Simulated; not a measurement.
**Zn3In4O: from a guess to a relaxed structure**

Level of theory: DFT PBE, scalar-relativistic, plane waves, PAW. Cutoff 420 eV, Gaussian smearing, Γ-centred meshes. Cell and atoms relax first on a coarse mesh, the cell is then made exact in the group found at 0.06 to 0.08 Å, and last on a converged mesh; the steps can't lower the symmetry of their start. No spin polarisation.

A trial structure of Zn3In4O was built thus: species swapped into a database cell of Pt4SeS3 (P-4m2, No. 115), with In on the Pt sites, O on the Se sites and Zn on the S sites. Its size is a rough estimate.

```
CELL_PARAMETERS angstrom
3.51802 0.00000 0.00000
0.00000 3.51802 0.00000
0.00000 0.00000 12.18937
ATOMIC_POSITIONS crystal
Zn 0.00000 0.00000 0.50000
Zn 0.00000 0.00000 0.74413
Zn 0.00000 0.00000 0.25587
In 0.50000 0.00000 0.86662
In 0.50000 0.00000 0.37791
In 0.00000 0.50000 0.62209
In 0.00000 0.50000 0.13338
O 0.00000 0.00000 0.00000
```

Energies over the elements count from the elements' standard structures at the same level (O₂ as a molecule), with no fitted energy shifts.

Question: Which structure results?

Answer: The symmetry stays P-4m2 (No. 115). The volume per atom grows by 18.6 %, from 18.9 to 22.4 Å³. The shortest distance goes from 2.30 Å (Zn–In) to 2.25 Å (In–O). The ratio c/a of the conventional cell changes by a factor of 1.48. Conventional cell: a = 3.271 Å, c = 16.728 Å. Zn on a site of symmetry -4m2 has 4 In at 2.80 Å and 4 Zn at 3.27 Å; around Zn on a site of symmetry 2mm lie 4 In at 2.78–2.82 Å and 4 Zn at 3.27 Å; In on its first site has 2 O at 2.25 Å and 2 Zn at 2.82 Å; around In on its second site lie 4 Zn at 2.78–2.80 Å and 4 In at 3.27 Å; O is surrounded by 4 In at 2.25 Å.

```cif
data_structure
_symmetry_space_group_name_H-M 'P-4m2'
_symmetry_Int_Tables_number 115
_cell_length_a 3.2711
_cell_length_b 3.2711
_cell_length_c 16.7279
_cell_angle_alpha 90.000
_cell_angle_beta 90.000
_cell_angle_gamma 90.000
_cell_volume 178.99
loop_
_atom_site_label
_atom_site_type_symbol
_atom_site_symmetry_multiplicity
_atom_site_Wyckoff_symbol
_atom_site_fract_x
_atom_site_fract_y
_atom_site_fract_z
_atom_site_occupancy
Zn1 Zn 1 d 0.00000 0.00000 0.50000 1
Zn2 Zn 2 e 0.00000 0.00000 0.77053 1
In1 In 2 g 0.50000 0.00000 0.90787 1
In2 In 2 g 0.50000 0.00000 0.36414 1
O1 O 1 a 0.00000 0.00000 0.00000 1
```

Question: Give its energy and gap.

Answer: The energy over the elements is −0.11 eV/atom and the gap on the 10×10×2 mesh of the 8-atom cell is 0 eV (a metal).

The last run used Gaussian smearing of 0.10 eV. Symmetry constrained the relaxation, so the result can be a saddle point. Another cell of the same search, in P3m1, lies 108 meV/atom lower, so this cell isn't the stable form at this level.

Wall time of the runs with 8 atoms in the input, where recorded: PBE single point (2 runs), 17 to 19 s each; PBE cell relaxation (3 runs), 83 s to 2 min each. They ran on one thread of Intel Xeon 6975P-C (Granite Rapids). Launch command: `dft run input.yaml --threads 1 --pin off --max-ram 2560MiB --backend cpu --events-out ev --progress --plain --runs-dir out`. Each time covers all that its run computed. The hosts were shared, and the program was a development build.
